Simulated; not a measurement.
## LiH2N — 14N nuclear quadrupole resonance

Cell: a COD entry, ions relaxed with PBE at fixed cell.

Space group I-4 (No. 82); a = 5.0370, c = 10.2800 Å.

```csv
site,Wyckoff,site symmetry,x,y,z
Li1,2a,-4..,0.0000,0.0000,0.0000
Li2,2c,-4..,0.0000,0.5000,0.2500
Li3,4f,2..,0.0000,0.5000,0.0052
H5,8g,1,0.4085,0.3397,0.1239
H9,8g,1,0.2293,0.1185,0.1930
N,8g,1,0.2283,0.2465,0.1151
```

One atom of each set is listed; the run and its k-mesh use a cell of 16 atoms with edges of 6.25, 6.25, 6.25 Å.

Computed with an electronic-structure code: DFT, r2SCAN, plane waves and PAW, scalar-relativistic, 500 eV cutoff, Γ-centred 8×8×8 k-points, Fermi–Dirac smearing 0.02 eV.

14N: I = 1, Q = 20.44 mb (year-2017 value). Static lattice, zero field.

Task: The simulated lines lie at 1.54, 1.95, 3.49 MHz. What are |C_Q|, η and |V_zz| at N?

Result: For I = 1 the lines are ν± = (3/4)|C_Q|(1 ± η/3) and ν₀ = |C_Q|η/2. Here |C_Q| = 3.63 MHz, η = 0.85 and |V_zz| = 7.34 × 10²¹ V/m². The calculation gives V_zz negative; the lines don't show the sign. The site has 2 H at 1.03 Å, 4 Li at 2.06–2.22 Å.

The largest force is 0.3 eV/Å, so the atoms aren't at the calculated equilibrium and relaxing them would move these values.

A run of the calculation behind this (16 atoms in its input) took 35 s (wall time) on one thread of Intel Xeon 6975P-C (Granite Rapids), with a peak memory of 0.97 GiB. Launch command: `dft run input.yaml --threads 1 --pin off --max-ram 2560MiB --backend cpu --events-out ev --progress --plain --runs-dir out`. The host was shared, so the time is rough. The program was a development build.
